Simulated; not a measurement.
**Understanding LuAs in the CsCl-type structure from first principles**

Level of theory: DFT, r²SCAN, scalar-relativistic, no spin polarisation; plane waves to 500 eV with PAW datasets, 10×10×10 k-mesh, Gaussian smearing of 0.05 eV; PAW files: the program's generated set soft_2.

This is a trial structure: such lanthanide and actinide compounds mostly take the rock-salt structure.

The relaxed structure (symmetry read at 0.01 Å). Symmetry: Pm-3m, No. 221, cubic system. The conventional cell has a = 3.494 Å, b = 3.494 Å, c = 3.494 Å, α = 90.00°, β = 90.00°, γ = 90.00°. Lu (site symmetry m-3m) is surrounded by 8 As at 3.03 Å. Around As (site symmetry m-3m) lie 8 Lu at 3.03 Å. (Neighbours are counted to 15 % beyond the shortest distance.)

Problem. Should it be a metal or an insulator?

Solution. Formal charges Lu³⁺, As³⁻ balance and leave closed shells on every ion, yet the run finds no gap: the anions' valence bands overlap the cations' empty bands by 0.4 eV on the mesh. Semilocal functionals make gaps too small, by up to about 1 eV in such compounds, so the real crystal may have a narrow gap or be a semimetal.

Problem. How ionic is it?

Solution. Bader charges against formal ones: Lu +1.66 (+3), As −1.66 (−3). The cations give up 55 % of the formal charge; Bader charges stay under formal ones because the anions' density reaches into the cations' basins, the more so the higher the formal charge and the softer the anion.

Problem. How stiff is it, in energy terms?

Solution. B0·V0 = 86.5 GPa × 21.33 Å³ = 11.52 eV/atom sets the scale: near the minimum ΔE ≈ ½ B0 V0 x², with x = V/V0 − 1, and a pressure of 0.9 GPa squeezes the volume by about 1 %. At the ends of the curve: x = −4.0 % predicts 9.2 meV/atom and the run gives 9.8; x = +7.0 % predicts 28.2 meV/atom and the run gives 25.6. The lopsidedness is anharmonic: atoms resist being pushed together more than being pulled apart.

All results together:

```
Volume                                       : 21.33 Å³/atom
Band gap                                     : zero (metallic)
Density of states at the Fermi level         : 0.28 states/(eV·atom)
Bader charges                                : Lu 1.66; As -1.66 e
f electrons (orthogonalised atomic orbitals) : Lu 13.99
Bulk modulus (Birch–Murnaghan)               : 87 GPa
Pressure derivative B0′                      : 3.4
```

No spin–orbit coupling, a notable omission for heavy elements. A displaced or strained copy of the relaxed cell lay 1.5 meV/atom lower, so the structure isn't a true minimum at this level, unless the mesh, which matters in a metal, makes it so.

Timing: 7 of the runs behind this (r2SCAN single point; inputs of 2 atoms) took 5.6 to 20 s of wall time each (median 6.1 s), on 2 threads of Arm Neoverse V1. Launch command: `dft run input.yaml --threads 2 --pin off --max-ram 2662MiB --backend cpu --events-out ev --progress --plain --runs-dir out`. The hosts were shared, so the times are rough. The program was a development build.
